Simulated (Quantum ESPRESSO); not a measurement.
**CdSe (F-43m): modes at Γ and the response to a field**

Aim: the zone-centre modes of CdSe (F-43m).

Calculated with Quantum ESPRESSO 7.5; DFT LDA, scalar-relativistic, plane waves, GBRV ultrasoft pseudopotentials.

**1. Set-up**

It takes space group F-43m (No. 216, cubic). Conventional cell: a = 6.141 Å, b = 6.141 Å, c = 6.141 Å, α = 90.00°, β = 90.00°, γ = 90.00°. Cd has 4 Se at 2.66 Å nearest. Nearest to Se lie 4 Cd at 2.66 Å. Farther neighbours and most contacts between anions are not listed.

As a file:

```
CELL_PARAMETERS angstrom
-3.07027 0.00000 3.07027
0.00000 3.07027 3.07027
-3.07027 3.07027 0.00000
ATOMIC_POSITIONS crystal
Cd 0.00000 0.00000 0.00000
Se 0.75000 0.75000 0.75000
```

**2. A probe with smearing**

A cheap run with smearing and empty bands tells whether the crystal has a gap, which decides between fixed occupations and smearing later on.

Contents of probe.in:

```
 &control
    calculation='scf',
    prefix='x',
    outdir='./tmp',
    pseudo_dir='./pseudo',
    tprnfor=.true.,
    tstress=.true.,
    verbosity='high',
 /
 &system
    ibrav=2,
    celldm(1)=11.60394339,
    nat=2,
    ntyp=2,
    ecutwfc=50.0,
    ecutrho=400.0,
    occupations='smearing',
    smearing='gaussian',
    degauss=0.01,
 /
 &electrons
    conv_thr=1.0d-07,
    mixing_beta=0.7,
    electron_maxstep=100,
 /
ATOMIC_SPECIES
 Cd    112.4140  Cd.upf
 Se     78.9710  Se.upf
ATOMIC_POSITIONS crystal
 Cd     0.000000000   0.000000000   0.000000000
 Se     0.750000000   0.750000000   0.750000000
K_POINTS automatic
 6 6 6 0 0 0
```

Started as:

```
$ OMP_NUM_THREADS=1 mpirun -n 4 pw.x -nk 4 -in probe.in > probe.out
```

What it wrote:

```text
[banners, grids, parts of the stress and lines that vanish by symmetry left out]
Program PWSCF v.7.5
     bravais-lattice index     =            2
     lattice parameter (alat)  =      11.6039  a.u.
[...]
kinetic-energy cutoff     =      50.0000  Ry
     charge density cutoff     =     400.0000  Ry
     scf convergence threshold =      1.0E-07
[...]
Exchange-correlation= SLA  PZ   NOGX NOGC
                           (   1   1   0   0   0   0   0)
[...]
24 Sym. Ops. (no inversion) found
[...]
(     0          1          0      )
                  (     0          0          1      )
[...]
(  0.0000000  1.0000000  0.0000000 )
                  (  0.0000000  0.0000000  1.0000000 )
[...]
(     1          0         -1      )
                  (     0          0         -1      )
[...]
(  0.0000000  1.0000000  0.0000000 )
[...]
(    -1          0          1      )
                  (    -1          0          0      )
[...]
(  0.0000000  0.0000000  1.0000000 )
                  (  0.0000000 -1.0000000  0.0000000 )
[...]
number of k points=    16  Gaussian smearing, width (Ry)=  0.0100
[...]
End of self-consistent calculation
[...]
the Fermi energy is     4.8130 ev
!    total energy              =    -157.78449320 Ry
[...]
convergence has been achieved in   7 iterations
[...]
atom    1 type  1   force =     0.00000000    0.00000000    0.00000000
     atom    2 type  2   force =     0.00000000    0.00000000    0.00000000
[...]
Total force =     0.000000     Total SCF correction =     0.000000
[...]
total   stress  (Ry/bohr**3)                   (kbar)     P=      -32.98
[...]
XML data file, charge density, pseudopotentials, collected wavefunctions

   JOB DONE.
```

Elapsed: 4.7 s, on 4 MPI ranks of Arm Neoverse V2, shared host.

This step gave:

- volume per atom: 28.94 Å³
- pressure: -3.298 GPa
- gap on the k-mesh: 0.2426 eV

A gap of 0.24 eV on this mesh is too small to trust, so smearing is kept; the start stands at -3.3 GPa.

**3. Relaxation**

The relaxation runs at a cutoff a fifth above that of the response, since stress converges more slowly with the basis than frequencies do. Forces and stress are brought to rest with tight thresholds.

Contents of relax.in:

```
 &control
    calculation='vc-relax',
    prefix='x',
    outdir='./tmp',
    pseudo_dir='./pseudo',
    tprnfor=.true.,
    tstress=.true.,
    forc_conv_thr=2.0d-05,
    etot_conv_thr=1.0d-07,
    nstep=40,
 /
 &system
    ibrav=2,
    celldm(1)=11.60394339,
    nat=2,
    ntyp=2,
    ecutwfc=60,
    ecutrho=480.0,
    occupations='smearing',
    smearing='gaussian',
    degauss=0.002,
 /
 &electrons
    conv_thr=1.0d-11,
    mixing_beta=0.7,
    electron_maxstep=100,
 /
 &ions
 /
 &cell
    press_conv_thr=0.2,
 /
ATOMIC_SPECIES
 Cd    112.4140  Cd.upf
 Se     78.9710  Se.upf
ATOMIC_POSITIONS crystal
 Cd     0.000000000   0.000000000   0.000000000
 Se     0.750000000   0.750000000   0.750000000
K_POINTS automatic
 10 10 10 0 0 0
```

Started as:

```
$ OMP_NUM_THREADS=1 mpirun -n 4 pw.x -nk 4 -in relax.in > relax.out
```

What it wrote:

```text
[banners, grids, parts of the stress and lines that vanish by symmetry left out]
[banner, memory and clock lines left out]
Program PWSCF v.7.5

[...]
kinetic-energy cutoff     =      60.0000  Ry
     charge density cutoff     =     480.0000  Ry
     scf convergence threshold =      1.0E-11
[...]
energy convergence thresh.=      1.0E-07
     force convergence thresh. =      2.0E-05
     press convergence thresh. =      2.0E-01
     Exchange-correlation= SLA  PZ   NOGX NOGC
                           (   1   1   0   0   0   0   0)
[...]
24 Sym. Ops. (no inversion) found
[...]
number of k points=    47  Gaussian smearing, width (Ry)=  0.0020
[...]
End of self-consistent calculation
[...]
the Fermi energy is     4.7771 ev
!    total energy              =    -157.78903865 Ry
[...]
convergence has been achieved in  12 iterations
[...]
atom    1 type  1   force =     0.00000000    0.00000000    0.00000000
     atom    2 type  2   force =     0.00000000    0.00000000    0.00000000
     Total force =     0.000000     Total SCF correction =     0.000000
[...]
total   stress  (Ry/bohr**3)                   (kbar)     P=      -36.33
[...]
number of bfgs steps    =   0
[...]
CELL_PARAMETERS (alat= 11.60394339)
[...]
ATOMIC_POSITIONS (crystal)
Cd               0.0000000000        0.0000000000        0.0000000000
Se               0.7500000000        0.7500000000        0.7500000000
[...]
New effective cutoffs (rho, wfc):  485.64   60.73
[...]
End of self-consistent calculation
[...]
the Fermi energy is     5.0196 ev
!    total energy              =    -157.79060433 Ry
[...]
convergence has been achieved in   7 iterations
[...]
atom    1 type  1   force =     0.00000000   -0.00000000    0.00000000
     atom    2 type  2   force =     0.00000000   -0.00000000    0.00000000
     Total force =     0.000000     Total SCF correction =     0.000000
[...]
total   stress  (Ry/bohr**3)                   (kbar)     P=      -27.72
[...]
number of bfgs steps    =   1
[...]
CELL_PARAMETERS (alat= 11.60394339)
[...]
ATOMIC_POSITIONS (crystal)
Cd               0.0000000000        0.0000000000       -0.0000000000
Se               0.7500000000        0.7500000000        0.7500000000
[...]
New effective cutoffs (rho, wfc):  494.82   61.88
[...]
End of self-consistent calculation
[...]
the Fermi energy is     5.3476 ev
!    total energy              =    -157.79207782 Ry
[...]
convergence has been achieved in   9 iterations
[...]
atom    1 type  1   force =    -0.00000000    0.00000000   -0.00000000
     atom    2 type  2   force =    -0.00000000   -0.00000000    0.00000000
     Total force =     0.000000     Total SCF correction =     0.000000
[...]
total   stress  (Ry/bohr**3)                   (kbar)     P=      -12.99
[...]
number of bfgs steps    =   2
[...]
CELL_PARAMETERS (alat= 11.60394339)
[...]
ATOMIC_POSITIONS (crystal)
[...]
New effective cutoffs (rho, wfc):  502.84   62.89
[...]
End of self-consistent calculation
[...]
the Fermi energy is     5.6752 ev
!    total energy              =    -157.79243042 Ry
[...]
convergence has been achieved in   8 iterations
[...]
atom    1 type  1   force =     0.00000000    0.00000000    0.00000000
     atom    2 type  2   force =     0.00000000    0.00000000    0.00000000
     Total force =     0.000000     Total SCF correction =     0.000000
[...]
total   stress  (Ry/bohr**3)                   (kbar)     P=        1.38
[...]
number of bfgs steps    =   3
[...]
CELL_PARAMETERS (alat= 11.60394339)
[...]
ATOMIC_POSITIONS (crystal)
[...]
New effective cutoffs (rho, wfc):  502.07   62.79
[...]
End of self-consistent calculation
[...]
the Fermi energy is     5.6438 ev
!    total energy              =    -157.79243573 Ry
[...]
convergence has been achieved in   7 iterations
[...]
atom    1 type  1   force =     0.00000000    0.00000000    0.00000000
     atom    2 type  2   force =     0.00000000    0.00000000    0.00000000
     Total force =     0.000000     Total SCF correction =     0.000000
[...]
total   stress  (Ry/bohr**3)                   (kbar)     P=       -0.06
[...]
number of bfgs steps    =   4
[...]
CELL_PARAMETERS (alat= 11.60394339)
[...]
ATOMIC_POSITIONS (crystal)
[...]
New effective cutoffs (rho, wfc):  502.10   62.79
[...]
End of self-consistent calculation
[...]
the Fermi energy is     5.6450 ev
!    total energy              =    -157.79243573 Ry
[...]
convergence has been achieved in   5 iterations
[...]
atom    1 type  1   force =     0.00000000    0.00000000    0.00000000
     atom    2 type  2   force =     0.00000000    0.00000000    0.00000000
     Total force =     0.000000     Total SCF correction =     0.000000
[...]
total   stress  (Ry/bohr**3)                   (kbar)     P=        0.00
[...]
bfgs converged in   6 scf cycles and   5 bfgs steps
[...]
End of BFGS Geometry Optimization
     Final enthalpy           =    -157.7924357338 Ry
     File ./tmp/x.bfgs deleted, as requested
[...]
CELL_PARAMETERS (alat= 11.60394339)
[...]
ATOMIC_POSITIONS (crystal)
Cd               0.0000000000        0.0000000000       -0.0000000000
Se               0.7500000000        0.7500000000        0.7500000000
[...]
Final scf calculation at the relaxed structure.
[...]
kinetic-energy cutoff     =      60.0000  Ry
     charge density cutoff     =     480.0000  Ry
     scf convergence threshold =      1.0E-13
[...]
press convergence thresh. =      2.0E-01
     Exchange-correlation= SLA  PZ   NOGX NOGC
                           (   1   1   0   0   0   0   0)
[...]
24 Sym. Ops. (no inversion) found
[...]
number of k points=    47  Gaussian smearing, width (Ry)=  0.0020
[...]
End of self-consistent calculation
[...]
the Fermi energy is     5.6450 ev
!    total energy              =    -157.79148765 Ry
[...]
convergence has been achieved in  14 iterations
[...]
atom    1 type  1   force =     0.00000000   -0.00000000    0.00000000
     atom    2 type  2   force =    -0.00000000    0.00000000   -0.00000000
     Total force =     0.000000     Total SCF correction =     0.000000
[...]
total   stress  (Ry/bohr**3)                   (kbar)     P=       -1.55
[...]
XML data file, charge density, pseudopotentials, collected wavefunctions
```

Wall time 82 s (4 MPI ranks); 5.4 min of CPU time.

Relaxation path:

| step | energy less that of the first step (eV) | largest force (eV/Å) | pressure (GPa) | volume (Å³) |
| --- | --- | --- | --- | --- |
| 1 | 0.0000 | 0.0000 | -3.63 | 57.88 |
| 2 | -0.0213 | 0.0000 | -2.77 | 56.82 |
| 3 | -0.0414 | 0.0000 | -1.30 | 55.24 |
| 4 | -0.0461 | 0.0000 | 0.14 | 53.93 |
| 5 | -0.0462 | 0.0000 | -0.01 | 54.05 |
| 6 | -0.0462 | 0.0000 | 0.00 | 54.05 |
| 7 | -0.0333 | 0.0000 | -0.15 | 54.05 |

| conventional cell, symmetrised | before | after | change |
| --- | --- | --- | --- |
| a (Å) | 6.141 | 6.002 | -2.3 % |
| b (Å) | 6.141 | 6.002 | -2.3 % |
| c (Å) | 6.141 | 6.002 | -2.3 % |
| volume (Å³/atom) | 28.94 | 27.02 | -6.6 % |

The relaxed structure:

```cif
data_structure
_symmetry_space_group_name_H-M 'P 1'
_symmetry_Int_Tables_number 1
_cell_length_a 4.2439
_cell_length_b 4.2439
_cell_length_c 4.2439
_cell_angle_alpha 60.000
_cell_angle_beta 60.000
_cell_angle_gamma 60.000
_cell_volume 54.05
loop_
_atom_site_label
_atom_site_type_symbol
_atom_site_fract_x
_atom_site_fract_y
_atom_site_fract_z
_atom_site_occupancy
Cd1 Cd 0.00000 0.00000 0.00000 1
Se2 Se 0.75000 0.75000 0.75000 1
```

The last row of the table of steps is pw.x's closing run on a basis chosen anew for the final cell, so its energy can jump.

Numbers from this step:

| Quantity | Value |
| --- | --- |
| volume per atom | 27.02 Å³ |
| pressure | -0.155 GPa |
| gap on the k-mesh | 0.3787 eV |

The volume changes by -6.6 % from the cell with which this run began.

**4. Relaxation**

A variable-cell run keeps the plane waves of its start, so its end shows a stress on a fresh basis; a second run from that cell removes it.

Changes to relax.in since step 3:

```diff
@@ -13,3 +13,3 @@
     ibrav=2,
-    celldm(1)=11.60394339,
+    celldm(1)=11.34163885,
     nat=2,
```

What it wrote:

```text
[banners, grids, parts of the stress and lines that vanish by symmetry left out]
[banner, memory and clock lines left out]
Program PWSCF v.7.5

[...]
kinetic-energy cutoff     =      60.0000  Ry
     charge density cutoff     =     480.0000  Ry
     scf convergence threshold =      1.0E-11
[...]
energy convergence thresh.=      1.0E-07
     force convergence thresh. =      2.0E-05
     press convergence thresh. =      2.0E-01
     Exchange-correlation= SLA  PZ   NOGX NOGC
                           (   1   1   0   0   0   0   0)
[...]
24 Sym. Ops. (no inversion) found
[...]
number of k points=    47  Gaussian smearing, width (Ry)=  0.0020
[...]
End of self-consistent calculation
[...]
the Fermi energy is     5.6450 ev
!    total energy              =    -157.79148765 Ry
[...]
convergence has been achieved in  13 iterations
[...]
atom    1 type  1   force =     0.00000000    0.00000000    0.00000000
     atom    2 type  2   force =     0.00000000    0.00000000   -0.00000000
     Total force =     0.000000     Total SCF correction =     0.000000
[...]
total   stress  (Ry/bohr**3)                   (kbar)     P=       -1.56
[...]
number of bfgs steps    =   0
[...]
CELL_PARAMETERS (alat= 11.34163885)
[...]
ATOMIC_POSITIONS (crystal)
Cd              -0.0000000000        0.0000000000        0.0000000000
Se               0.7500000000        0.7500000000        0.7500000000
[...]
New effective cutoffs (rho, wfc):  479.95   60.02
[...]
End of self-consistent calculation
[...]
the Fermi energy is     5.6559 ev
!    total energy              =    -157.79148992 Ry
[...]
convergence has been achieved in   5 iterations
[...]
atom    1 type  1   force =     0.00000000   -0.00000000    0.00000000
     atom    2 type  2   force =    -0.00000000    0.00000000   -0.00000000
     Total force =     0.000000     Total SCF correction =     0.000000
[...]
total   stress  (Ry/bohr**3)                   (kbar)     P=       -1.07
[...]
number of bfgs steps    =   1
[...]
CELL_PARAMETERS (alat= 11.34163885)
[...]
ATOMIC_POSITIONS (crystal)
Cd               0.0000000000        0.0000000000       -0.0000000000
Se               0.7500000000        0.7500000000        0.7500000000
[...]
New effective cutoffs (rho, wfc):  480.33   60.07
[...]
End of self-consistent calculation
[...]
the Fermi energy is     5.6722 ev
!    total energy              =    -157.79149075 Ry
[...]
convergence has been achieved in   7 iterations
[...]
atom    1 type  1   force =    -0.00000000    0.00000000   -0.00000000
     atom    2 type  2   force =     0.00000000   -0.00000000    0.00000000
     Total force =     0.000000     Total SCF correction =     0.000000
[...]
total   stress  (Ry/bohr**3)                   (kbar)     P=       -0.33
[...]
number of bfgs steps    =   2
[...]
CELL_PARAMETERS (alat= 11.34163885)
[...]
ATOMIC_POSITIONS (crystal)
[...]
New effective cutoffs (rho, wfc):  480.50   60.09
[...]
End of self-consistent calculation
[...]
the Fermi energy is     5.6795 ev
!    total energy              =    -157.79149096 Ry
[...]
convergence has been achieved in   6 iterations
[...]
atom    1 type  1   force =     0.00000000    0.00000000    0.00000000
     atom    2 type  2   force =     0.00000000    0.00000000    0.00000000
     Total force =     0.000000     Total SCF correction =     0.000000
[...]
total   stress  (Ry/bohr**3)                   (kbar)     P=        0.00
[...]
number of bfgs steps    =   3
[...]
small trust_radius: resetting bfgs history
[...]
CELL_PARAMETERS (alat= 11.34163885)
[...]
ATOMIC_POSITIONS (crystal)
[...]
New effective cutoffs (rho, wfc):  480.50   60.09
[...]
End of self-consistent calculation
[...]
the Fermi energy is     5.6795 ev
!    total energy              =    -157.79149096 Ry
[...]
convergence has been achieved in   1 iterations
[...]
atom    1 type  1   force =     0.00000000    0.00000000    0.00000000
     atom    2 type  2   force =    -0.00000000   -0.00000000   -0.00000000
     Total force =     0.000000     Total SCF correction =     0.000000
[...]
total   stress  (Ry/bohr**3)                   (kbar)     P=       -0.00
[...]
bfgs converged in   5 scf cycles and   4 bfgs steps
[...]
End of BFGS Geometry Optimization
     Final enthalpy           =    -157.7914909633 Ry
     File ./tmp/x.bfgs deleted, as requested
[...]
CELL_PARAMETERS (alat= 11.34163885)
[...]
ATOMIC_POSITIONS (crystal)
Cd               0.0000000000        0.0000000000       -0.0000000000
Se               0.7500000000        0.7500000000        0.7500000000
[...]
Final scf calculation at the relaxed structure.
[...]
kinetic-energy cutoff     =      60.0000  Ry
     charge density cutoff     =     480.0000  Ry
     scf convergence threshold =      1.0E-13
[...]
press convergence thresh. =      2.0E-01
     Exchange-correlation= SLA  PZ   NOGX NOGC
                           (   1   1   0   0   0   0   0)
[...]
24 Sym. Ops. (no inversion) found
[...]
number of k points=    47  Gaussian smearing, width (Ry)=  0.0020
[...]
End of self-consistent calculation
[...]
the Fermi energy is     5.6795 ev
!    total energy              =    -157.79145189 Ry
[...]
convergence has been achieved in  14 iterations
[...]
atom    1 type  1   force =    -0.00000000   -0.00000000    0.00000000
     atom    2 type  2   force =     0.00000000   -0.00000000    0.00000000
     Total force =     0.000000     Total SCF correction =     0.000000
[...]
total   stress  (Ry/bohr**3)                   (kbar)     P=       -0.04
[...]
XML data file, charge density, pseudopotentials, collected wavefunctions
```

Run time: 50 s. Hardware: 4 MPI ranks; 3.3 min of CPU time.

The steps of the relaxation:

| step | energy less that of the first step (eV) | largest force (eV/Å) | pressure (GPa) | volume (Å³) |
| --- | --- | --- | --- | --- |
| 1 | 0.0000 | 0.0000 | -0.16 | 54.05 |
| 2 | 0.0000 | 0.0000 | -0.11 | 54.00 |
| 3 | 0.0000 | 0.0000 | -0.03 | 53.94 |
| 4 | 0.0000 | 0.0000 | 0.00 | 53.91 |
| 5 | 0.0000 | 0.0000 | 0.00 | 53.91 |
| 6 | 0.0005 | 0.0000 | 0.00 | 53.91 |

| conventional cell, symmetrised | before | after | change |
| --- | --- | --- | --- |
| a (Å) | 6.002 | 5.997 | -0.1 % |
| b (Å) | 6.002 | 5.997 | -0.1 % |
| c (Å) | 6.002 | 5.997 | -0.1 % |
| volume (Å³/atom) | 27.02 | 26.96 | -0.3 % |

The relaxed structure:

```
Cd Se
1.0
    -2.99835    0.00000    2.99835
     0.00000    2.99835    2.99835
    -2.99835    2.99835    0.00000
Cd Se
1 1
Direct
  0.00000 0.00000 0.00000
  0.75000 0.75000 0.75000
```

The last row of the table of steps is pw.x's closing run on a basis chosen anew for the final cell, so its energy can jump.

This step gave:

```
volume per atom   : 26.96 Å³
pressure          : -0.004 GPa
gap on the k-mesh : 0.3836 eV
```

The volume changes by -0.3 % from the cell with which this run began.

**5. Ground state**

Perturbation theory inherits every error of the wavefunctions, so the threshold is set near the limit of the arithmetic. Smearing stays on, as the first look found no gap above 0.3 eV.

Contents of scf.in:

```
 &control
    calculation='scf',
    prefix='x',
    outdir='./tmp',
    pseudo_dir='./pseudo',
    tprnfor=.true.,
    tstress=.true.,
 /
 &system
    ibrav=2,
    celldm(1)=11.33211614,
    nat=2,
    ntyp=2,
    ecutwfc=50.0,
    ecutrho=400.0,
    occupations='smearing',
    smearing='gaussian',
    degauss=0.002,
 /
 &electrons
    conv_thr=1.0d-12,
    mixing_beta=0.7,
    electron_maxstep=100,
 /
ATOMIC_SPECIES
 Cd    112.4140  Cd.upf
 Se     78.9710  Se.upf
ATOMIC_POSITIONS crystal
 Cd     0.000000000   0.000000000   0.000000000
 Se     0.750000000   0.750000000   0.750000000
K_POINTS automatic
 10 10 10 0 0 0
```

Started as:

```
$ OMP_NUM_THREADS=1 mpirun -n 4 pw.x -nk 4 -in scf.in > scf.out
```

What it wrote:

```text
[banners, grids, parts of the stress and lines that vanish by symmetry left out]
[banner, memory and clock lines left out]
Program PWSCF v.7.5

[...]
kinetic-energy cutoff     =      50.0000  Ry
     charge density cutoff     =     400.0000  Ry
     scf convergence threshold =      1.0E-12
[...]
Exchange-correlation= SLA  PZ   NOGX NOGC
                           (   1   1   0   0   0   0   0)
[...]
24 Sym. Ops. (no inversion) found
[...]
number of k points=    47  Gaussian smearing, width (Ry)=  0.0020
[...]
End of self-consistent calculation
[...]
the Fermi energy is     5.6792 ev
!    total energy              =    -157.78733365 Ry
[...]
convergence has been achieved in  13 iterations
[...]
atom    1 type  1   force =    -0.00000000   -0.00000000   -0.00000000
     atom    2 type  2   force =     0.00000000    0.00000000    0.00000000
     Total force =     0.000000     Total SCF correction =     0.000000
[...]
total   stress  (Ry/bohr**3)                   (kbar)     P=        2.67
[...]
XML data file, charge density, pseudopotentials, collected wavefunctions
```

It took 12 s on 4 MPI ranks; 48 s of CPU time.

Read from the output:

| Quantity | Value |
| --- | --- |
| pressure | 0.267 GPa |
| gap on the k-mesh | 0.3825 eV |

The cell stands at 0.27 GPa, close enough for stiff modes, while soft ones can move.

(Part 1 of 4 ends here.)

[Host names and launcher messages were left out of these logs when they were recorded.]

[Logs are printed without paths, hosts, clocks, repeated set-up lines and the standing remarks that a program may print on its own settings, such as how far it seeks lower states.]

[Hosts, paths, dates, database ids (printed as entryN), source tags and the programs' standing remarks are cut or masked in the printed files.]
